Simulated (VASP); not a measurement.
Input of a VASP 6.6.1 run:

The input INCAR:

```
SYSTEM = WS2
ALGO     = Fast           ! electronic algorithm
DIPOL    = 0.5 0.5 0.500
EDIFF    = 1E-6           ! SCF threshold, eV
ENCUT    = 520            ! plane-wave cutoff, eV
GGA      = PE             ! functional
IDIPOL   = 3            
ISIF     = 2              ! what is computed and relaxed
ISMEAR   = 0              ! smearing method
IVDW     = 12             ! dispersion correction
LASPH    = .True.         ! aspherical terms in the spheres
LCHARG   = .False.        ! write CHGCAR
LDIPOL   = .True.       
LREAL    = .False.        ! projectors in reciprocal space
LWAVE    = .False.        ! write WAVECAR
NBANDS   = 20             ! bands
NELM     = 100            ! most SCF steps
PREC     = Accurate       ! precision mode
SIGMA    = 0.1            ! smearing width, eV
```

Contents of KPOINTS:

```
k-points
0
Gamma
  15 15 1
  0 0 0
```

The input POSCAR:

```
WS2
1.0
    3.3900686433      0.0000000000      0.0000000000
   -1.6950343217      2.9358855657      0.0000000000
    0.0000000000      0.0000000000     32.0000000000
W S
1 2
Direct
    0.0000000000      0.0000000000      0.5000000000
    0.3333333333      0.6666666667      0.5460375568
    0.6666666667      0.3333333333      0.4539624432
```

Potentials or basis: VASP PAW PBE potentials, release 64 (W_sv, S).

Launch:

```sh
$ cat potpaw_PBE.64/W_sv/POTCAR potpaw_PBE.64/S/POTCAR > POTCAR
$ mpirun -np 1 vasp_std > vasp.out
```

**Question.** What does it give for the dispersion energy per atom?

**Answer.** -0.274 eV.

**Question.** Estimate the band gap on the k mesh.

**Answer.** None (metal or under the smearing width).

**Question.** What does it give for the largest force?

**Answer.** 0.005 eV/Å.

Forces on the atoms (eV/Å):
```
W    0.000  0.000  0.000
S    0.000  0.000  0.005
S    0.000  0.000 -0.005
```

The run has no spin-orbit coupling, so splittings on W are missing.

Run time: the PBE+D3(BJ) single point behind this (3 atoms in its input) needed 4.2 min (wall time) on one MPI rank of Intel Xeon Platinum 8488C (Sapphire Rapids). The host was shared, so the time is rough.
